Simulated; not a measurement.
# What a trial cell of AsP relaxes into

All numbers below come from DFT PBE, scalar-relativistic, plane waves, PAW. Cutoff 420 eV, Γ-centred k mesh, Gaussian smearing, no spin polarisation in the final step.

The start puts AsP on the rock salt structure type (Fm-3m, No. 225), with As in place of Na, P in place of Cl, at a guessed volume.

```xyz
2
Lattice="0.0000 2.8549 2.8549 2.8549 0.0000 2.8549 2.8549 2.8549 0.0000" Properties=species:S:1:pos:R:3 pbc="T T T"
P     2.8549    2.8549    2.8549
As    0.0000    0.0000    0.0000
```

Cell and atoms relax at zero pressure; the relaxation can't lower the symmetry of the start. After a coarse first stage the cell is made exact in the group found at 0.06 Å.

Energies over the elements count from the elements' standard structures at the same level, with no empirical corrections.

(1) Describe the relaxed structure.

(2) What are its volume, energy, density and gap?

## Answers

(1) It keeps Fm-3m (No. 225). The result has the rock salt structure. Conventional cell: a = 5.209 Å. P has 6 As at 2.60 Å; As has 6 P at 2.60 Å.

```cif
data_structure
_symmetry_space_group_name_H-M 'Fm-3m'
_symmetry_Int_Tables_number 225
_cell_length_a 5.2085
_cell_length_b 5.2085
_cell_length_c 5.2085
_cell_angle_alpha 90.000
_cell_angle_beta 90.000
_cell_angle_gamma 90.000
_cell_volume 141.30
loop_
_atom_site_label
_atom_site_type_symbol
_atom_site_symmetry_multiplicity
_atom_site_Wyckoff_symbol
_atom_site_fract_x
_atom_site_fract_y
_atom_site_fract_z
_atom_site_occupancy
P1 P 4 b 0.50000 0.00000 0.00000 1
As1 As 4 a 0.00000 0.00000 0.00000 1
```

(2) The volume per atom is 17.66 Å³. The density is 4.98 g/cm³, the energy over the elements is 0.16 eV/atom and the gap on the 18×18×18 mesh is 0 eV (a metal).

The final run used a 18×18×18 mesh on its 2-atom cell and 0.10 eV smearing. For metals, differences of a few meV/atom aren't resolved. A structure relaxed within its symmetry needn't be a true minimum.

Cost: 3 runs of about 0.79 core-minutes in all, on Arm Neoverse N1 (shared hosts).